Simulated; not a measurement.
The calculation used DFT PBE, scalar-relativistic, plane waves, PAW. All cells share a 420 eV cutoff and Γ-centred k meshes spaced about 0.3 Å⁻¹ or finer (0.25 for metals, 2π included). No spin polarisation.

This relaxed La4YO cell comes from a structure search over trial cells.

```cif
data_structure
_symmetry_space_group_name_H-M 'P 1'
_symmetry_Int_Tables_number 1
_cell_length_a 6.6410
_cell_length_b 6.6410
_cell_length_c 6.6410
_cell_angle_alpha 97.225
_cell_angle_beta 97.225
_cell_angle_gamma 138.459
_cell_volume 181.60
loop_
_atom_site_label
_atom_site_type_symbol
_atom_site_fract_x
_atom_site_fract_y
_atom_site_fract_z
_atom_site_occupancy
La1 La 0.59543 0.21934 0.81476 1
La2 La 0.40457 0.78066 0.18524 1
La3 La 0.21934 0.40457 0.62391 1
La4 La 0.78066 0.59543 0.37609 1
Y1 Y 0.00000 0.00000 0.00000 1
O1 O 0.50000 0.50000 0.00000 1
```

Problem. Is it a true minimum?

Solution. As far as tested, yes. The phonons on a 2×2×2 q mesh of the computed 6-atom cell show no imaginary mode. (Phonon run: 8×8×8 k mesh, Gaussian smearing of 0.10 eV.) After random moves of the atoms it relaxes back. The optical modes at Γ run from 69 to 322 cm⁻¹, and the highest mode on the mesh lies at 352 cm⁻¹. Around La lie 1 O at 2.60 Å, 2 Y at 3.51 Å, 8 La at 3.63–3.79 Å, 1 Y at 4.04 Å and 1 La at 4.20 Å; Y is surrounded by 2 O at 2.36 Å, 8 La at 3.51 Å and 4 La at 4.04 Å; O has 2 Y at 2.36 Å and 4 La at 2.60 Å.

The cell is a metal run without spin; a magnetic state may lie lower. Phonons of metals hang on the k mesh and the smearing.

Wall time of the runs, where recorded: PBE cell relaxation (6 atoms), 1.7 min on one thread; PBE phonon run, 19 min on 3 threads. They ran on AMD EPYC 9R45 (Zen 5). Launch command of the longer: `dft run input.yaml --threads 3 --pin off --max-ram 7680MiB --backend cpu --events-out ev --progress --plain --runs-dir out`. The times give a sense of scale, and aren't a controlled comparison. The hosts were shared, and the program was a development build.
